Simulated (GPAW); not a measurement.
# HfGe (P1) in GPAW: convergence with density grid spacing (A)

Aim: find how far density grid spacing (A) must go before the results for HfGe settle, at RPBE. This setting moves, with any that are tied to it; all else stays.

Program: GPAW 26.7.0. These are calculated values, not measurements. Logs are shortened: lines on timing, memory, paths and dates and some standing lists are left out, and cuts for length are marked. The log counts tension as positive stress, the text compression.

## (1) The cell of the first run

The typed cell holds 2 atoms: a = 3.596 Å, b = 3.596 Å, c = 3.596 Å, α = 90.00°, β = 90.00°, γ = 90.00°.

The cell was built by a generator and needn't be a form met in nature.

The cell isn't the ideal one: atoms moved at random, drawn with an rms of 0.1 Å.

## (2) With density grid spacing (A) 0.24

run.py

```python
from ase import Atoms
from ase.dft.bandgap import bandgap
from ase.io import write
from ase.units import GPa
from gpaw import GPAW, PW

atoms = Atoms(['Hf', 'Ge'],
              cell=[[3.59576931, 0.0, 0.0],
                    [0.0, 3.59576931, 0.0],
                    [0.0, 0.0, 3.59576931]],
              scaled_positions=[[0.002007, 0.017945, 0.018792],
                                [0.51404, 0.49682, 0.474865]],
              pbc=True)

calc = GPAW(mode=PW(600),
            h=0.24,
            xc='RPBE',
            kpts={'size': (5, 5, 5), 'gamma': True},
            occupations={'name': 'fermi-dirac', 'width': 0.05},
            nbands=18,
            convergence={'density': 1e-05, 'energy': 1e-05},
            maxiter=100,
            txt='gpaw.txt')
atoms.calc = calc
energy = atoms.get_potential_energy()
forces = atoms.get_forces()
stress = atoms.get_stress()
calc.write('gs.gpw')
write('result.traj', atoms)
print(f'Energy: {energy:.6f} eV')
print('Forces (eV/A):')
print(forces.round(4))
print('Stress (GPa):', (stress / GPa).round(3))
print('Fermi level:', round(calc.get_fermi_level(), 4), 'eV')
print(f'Gap: {bandgap(calc)[0]:.4f} eV, direct: {bandgap(calc, direct=True)[0]:.4f} eV')
```

Potentials or basis: the program's PAW data sets (release 1.2.1) made for this functional, pw.

The run is started by

```sh
$ OMP_NUM_THREADS=1 python run.py
```

gpaw.txt:

```text
__  _  _
 | _ |_)|_||  |
 |__||  | ||/\| - 26.7.0

Input parameters:
  mode=PW(ecut=600.0),
  convergence={'density': 1e-05, 'energy': 1e-05},
  h=0.24,
  kpts=MonkhorstPack(size=(5, 5, 5), gamma=True),
  maxiter=100,
  nbands=18,
  occupations=Occupations(name='fermi-dirac', width=0.05),
  xc=XC(name='RPBE')

Diagonalizing LCAO Hamiltonian
Converting LCAO to pw mode
   .--------.
  /|        |
 * |        |
 | |   Ge   |
 | .--------.
 |/        /
 Hf-------*

Atoms  # Å, Bohr magnetons
|   | symbol |        x |        y |        z |    initial magnetic moments |
|---|--------|----------|----------|----------|-----------------------------|
| 0 |     Hf | 0.007217 | 0.064526 | 0.067572 | ( 0.0000,  0.0000,  0.0000) |
| 1 |     Ge | 1.848369 | 1.786450 | 1.707505 | ( 0.0000,  0.0000,  0.0000) |

Unit cell  # Å
| periodic |        x |        y |        z |  lengths |    angles |
|----------|----------|----------|----------|----------|-----------|
|      yes | 3.595769 | 0.000000 | 0.000000 | 3.595769 | 90.000000 |
|      yes | 0.000000 | 3.595769 | 0.000000 | 3.595769 | 90.000000 |
|      yes | 0.000000 | 0.000000 | 3.595769 | 3.595769 | 90.000000 |

Number of symmetries: 1
Symmetry operations  # r_c * U_cc + t_c -> r_c
|   | kind |            matrix            |
|---|------|------------------------------|
| 0 |  E   |  1, 0, 0,  0, 1, 0,  0, 0, 1 |

BZ-sampling:
  Number of BZ points: 125
  Number of IBZ points: 63

  Monkhorst-Pack size: [5, 5, 5]
  Monkhorst-Pack shift: [0, 0, 0]

K-points  # in reciprocal-cell coordinates
|     |                                coordinates |     weight |
|-----|--------------------------------------------|------------|
|   0 | (  0.00000000,   0.00000000,   0.00000000) | 0.00800000 |
|   1 | (  0.00000000,   0.00000000,   0.20000000) | 0.01600000 |
|   2 | (  0.00000000,   0.00000000,   0.40000000) | 0.01600000 |
|   3 | (  0.00000000,   0.20000000,  -0.40000000) | 0.01600000 |
|   4 | (  0.00000000,   0.20000000,  -0.20000000) | 0.01600000 |
|   5 | (  0.00000000,   0.20000000,   0.00000000) | 0.01600000 |
|   6 | (  0.00000000,   0.20000000,   0.20000000) | 0.01600000 |
|   7 | (  0.00000000,   0.20000000,   0.40000000) | 0.01600000 |
|   8 | (  0.00000000,   0.40000000,  -0.40000000) | 0.01600000 |
|   9 | (  0.00000000,   0.40000000,  -0.20000000) | 0.01600000 |
| ... |                                            |            |
|  62 | (  0.40000000,   0.40000000,   0.40000000) | 0.01600000 |

Plane wave coefficients: 1562
Cutoff: 600.0 eV

Spin-components: 1 (collinear spins)
Bands:           18
Projectors:      11
Spin-degeneracy: 2
Datatype:        complex128

Parallelization:
  kpt:    1
  domain: 1
  band:   1

Density:
  Valence electrons: 16.0
  Components: 1
  Grid points: [15 15 15]
  Charge: 0.0  # |e|

Potential:
  Grid points: [15 15 15]

species:
  Hf:
    name:    Hafnium
    Z:       72.0
    valence: 12
    core:    60
    charge:  0.0  # [|e|]
    compensation charges:
      type: gauss
      rc: 0.41  # [Å]
      lmax: 2
    cutoffs:
      filter: 2.36  # [Å]
      core: 4.02  # [Å]
    projectors
    | kind |    occ | energy [eV] | rcut [Å] |
    |------|--------|-------------|----------|
    |   5s |  2.000 |     -66.835 |    1.397 |
    |   6s |  2.000 |      -5.043 |    1.397 |
    |   5p |  6.000 |     -35.601 |    1.307 |
    |   6p |  0.000 |      -1.407 |    1.307 |
    |   5d |  2.000 |      -2.651 |    1.334 |
    |    d |        |      24.560 |    1.334 |

    Using partial waves for Hf as LCAO basis

  Ge:
    name:    Germanium
    Z:       32.0
    valence: 4
    core:    28
    charge:  0.0  # [|e|]
    compensation charges:
      type: gauss
      rc: 0.32  # [Å]
      lmax: 2
    cutoffs:
      filter: 1.77  # [Å]
      core: 3.42  # [Å]
    projectors
    | kind |    occ | energy [eV] | rcut [Å] |
    |------|--------|-------------|----------|
    |   4s |  2.000 |     -11.662 |    1.005 |
    |   4p |  2.000 |      -3.859 |    1.005 |
    |    s |        |      15.549 |    1.005 |
    |    p |        |      23.352 |    1.005 |
    |    d |        |       0.000 |    1.005 |

    Using partial waves for Ge as LCAO basis

Reference energy: -467002.632639  # eV

eigensolver:
  PPCG
  Converge bands: occupied
  niter=2

density mixing:
  MSR1-Mixer
  Pratt-step length: 0.05
  Maximum mixing coefficient: 0.75
  Old densities: 10
  SVD Regularization: 0.005
  Good broyden scale: 1.0
  Trust region scale: 1.0
  Backstep threshold: 4.0
  History deletion threshold: 6.0
  Fourier metric: weight=20.0, sigma=0.015

occupation numbers:
  Fermi-Dirac:
    width: 0.0500  # eV

poisson solver:
  ecut: 4800.0  # eV

xc functional:
  name: RPBE with 2 nearest neighbor stencil

convergence criteria:
- Maximum integral of absolute [dens]ity change: 1e-05 electrons / valence electron
- Maximum [total energy] change in last 3 cyles: 1e-05 eV / valence electron
- Maximum integral of absolute [eigenst]ate change: 4e-08 eV^2 / valence electron
maximum number of iterations: 100

SCF iterations
|iter     | |      energy | eigst |  dens |
|---------|-|-------------|-------|-------|
|iter:   1| |  -11.641147 | -0.48 |       |
|iter:   2| |  -11.559608 | -2.79 | -1.10 |
|iter:   3| |  -11.348627 | -1.77 | -1.15 |
|iter:   4| |  -11.349958 | -2.91 | -1.66 |
|iter:   5| |  -11.352473 | -3.32 | -2.02 |
|iter:   6| |  -11.352537 | -4.68 | -2.73 |
|iter:   7| |  -11.352536c| -6.34 | -3.64 |
|iter:   8| |  -11.352536c| -7.03 | -4.08 |
|iter:   9| |  -11.352536c| -8.64c| -5.34c|

Converged in 9 steps
Energy contributions relative to reference atoms: (reference = -467002.632639)

Energy contributions:
  Kinetic:          -6.476754
  Coulomb:           4.371449
  Zero:             -0.497728
  External:          0.000000
  Xc:               -8.737176
  Entropy:          -0.024654
  Spinorbit:         0.000000
  ----------------------------
  Free energy:     -11.364863
  Extrapolated:    -11.352536

dipole moment: (-12.919427, -12.117955, -12.106673)  # |e|*Ang

Fermi level: 7.870
Eigenvalues  # (at kpt = [0.000, 0.000, 0.000])
| band index |      eig [eV] | occ [0-2] |
|------------|---------------|-----------|
|          0 |       -54.962 |     2.000 |
|          1 |       -23.654 |     2.000 |
|          2 |       -23.647 |     2.000 |
|          3 |       -23.646 |     2.000 |
|          4 |        -2.460 |     2.000 |
|          5 |         6.674 |     2.000 |
|          6 |         6.742 |     2.000 |
|          7 |         9.185 |     0.000 |
|          8 |         9.241 |     0.000 |
|          9 |         9.437 |     0.000 |
|         10 |        10.616 |     0.000 |
|         11 |        10.688 |     0.000 |
|         12 |        10.700 |     0.000 |
|         13 |        10.711 |     0.000 |
|         14 |        17.579 |     0.000 |
|        ... |               |           |
|         17 |        21.981 |     0.000 |

No gap
No difference between direct/indirect transitions

Forces  # eV/Ang
|        x |        y |        z |
|----------|----------|----------|
|  0.03307 | -0.05701 | -0.11549 |  # Hf   0
| -0.03301 |  0.05677 |  0.11520 |  # Ge   1

Stress tensor  # eV/Ang^3
|         x |         y |         z |
|-----------|-----------|-----------|
|  0.081605 | -0.000086 |  0.000055 |
| -0.000086 |  0.082317 | -0.000176 |
|  0.000055 | -0.000176 |  0.084001 |

# Writing to gs.gpw (mode='')
```

Run time: 14 s. Hardware: 1 thread of Arm Neoverse V2, shared host; peak memory 0.18 GiB.

Results:

```yaml
Free_energy: -11.3649 eV
Pressure: -13.2 GPa
Largest_force: 0.133 eV/Å
Band_gap_on_the_k_mesh: none (metal or under the smearing width)
```

## (3) With density grid spacing (A) 0.2

Changes to run.py since step 2:

```diff
@@ -15,3 +15,3 @@
 calc = GPAW(mode=PW(600),
-            h=0.24,
+            h=0.2,
             xc='RPBE',
```

Potentials or basis: the program's PAW data sets (release 1.2.1) made for this functional, pw.

The run is started by

```sh
$ OMP_NUM_THREADS=1 python run.py
```

It took 18 s on 1 thread of Arm Neoverse V2, shared host; peak memory 0.18 GiB.

Results:

- Free energy: -11.3653 eV
- Pressure: -13.3 GPa
- Largest force: 0.132 eV/Å
- Band gap on the k mesh: none (metal or under the smearing width)

## (4) With density grid spacing (A) 0.17

Changes to run.py since step 3:

```diff
@@ -15,3 +15,3 @@
 calc = GPAW(mode=PW(600),
-            h=0.2,
+            h=0.17,
             xc='RPBE',
```

The run is started by

```sh
$ OMP_NUM_THREADS=1 python run.py
```

Wall time 27 s (1 thread of Arm Neoverse V2, shared host); peak memory 0.19 GiB.

Results:

```yaml
Free_energy: -11.3654 eV
Pressure: -13.3 GPa
Largest_force: 0.132 eV/Å
Band_gap_on_the_k_mesh: none (metal or under the smearing width)
```

## (5) With density grid spacing (A) 0.15

Changes to run.py since step 4:

```diff
@@ -15,3 +15,3 @@
 calc = GPAW(mode=PW(600),
-            h=0.17,
+            h=0.15,
             xc='RPBE',
```

The run is started by

```sh
$ OMP_NUM_THREADS=1 python run.py
```

Run time: 27 s. Hardware: 1 thread of Arm Neoverse V2, shared host; peak memory 0.19 GiB.

Results (log left out):

```
Free energy            : -11.3654 eV
Pressure               : -13.3 GPa
Largest force          : 0.132 eV/Å
Band gap on the k mesh : none (metal or under the smearing width)
```

## (6) With density grid spacing (A) 0.13

Changes to run.py since step 5:

```diff
@@ -15,3 +15,3 @@
 calc = GPAW(mode=PW(600),
-            h=0.15,
+            h=0.13,
             xc='RPBE',
```

Potentials or basis: the program's PAW data sets (release 1.2.1) made for this functional, pw.

The run is started by

```sh
$ OMP_NUM_THREADS=1 python run.py
```

It took 38 s on 1 thread of Arm Neoverse V2, shared host; peak memory 0.2 GiB.

The run converged. Its results:

```
Free energy            : -11.3654 eV
Pressure               : -13.3 GPa
Largest force          : 0.132 eV/Å
Band gap on the k mesh : none (metal or under the smearing width)
```

## (7) With density grid spacing (A) 0.11

Changes to run.py since step 6:

```diff
@@ -15,3 +15,3 @@
 calc = GPAW(mode=PW(600),
-            h=0.13,
+            h=0.11,
             xc='RPBE',
```

The run is started by

```sh
$ OMP_NUM_THREADS=1 python run.py
```

It took 73 s on 1 thread of Arm Neoverse V2, shared host; peak memory 0.23 GiB.

Results (log left out):

```yaml
Free_energy: -11.3654 eV
Pressure: -13.3 GPa
Largest_force: 0.132 eV/Å
Band_gap_on_the_k_mesh: none (metal or under the smearing width)
```

## (8) With density grid spacing (A) 0.09

Changes to run.py since step 7:

```diff
@@ -15,3 +15,3 @@
 calc = GPAW(mode=PW(600),
-            h=0.11,
+            h=0.09,
             xc='RPBE',
```

The run is started by

```sh
$ OMP_NUM_THREADS=1 python run.py
```

It took 92 s on 1 thread of Arm Neoverse V2, shared host; peak memory 0.27 GiB.

Results (log left out):

| Quantity | Value |
| --- | --- |
| Free energy | -11.3654 eV |
| Pressure | -13.3 GPa |
| Largest force | 0.132 eV/Å |
| Band gap on the k mesh | none (metal or under the smearing width) |

## (9) Result

| density grid spacing (A) | energy less the tightest run, at zero smearing (meV/atom) | SCF cycles | CPU time (s) | peak memory (GiB) |
| --- | --- | --- | --- | --- |
| 0.24 | 0.25 | 9 | 14 | 0.18 |
| 0.2 | 0.05 | 9 | 18 | 0.18 |
| 0.17 | -0.01 | 9 | 27 | 0.19 |
| 0.15 | -0.01 | 9 | 27 | 0.19 |
| 0.13 | 0.00 | 9 | 38 | 0.2 |
| 0.11 | 0.00 | 9 | 73 | 0.23 |
| 0.09 | 0.00 | 9 | 92 | 0.27 |

Against the tightest run, the energy stays within 1 meV/atom from 0.24 on. The tightest run that finished is the yardstick and may itself not be fully converged.
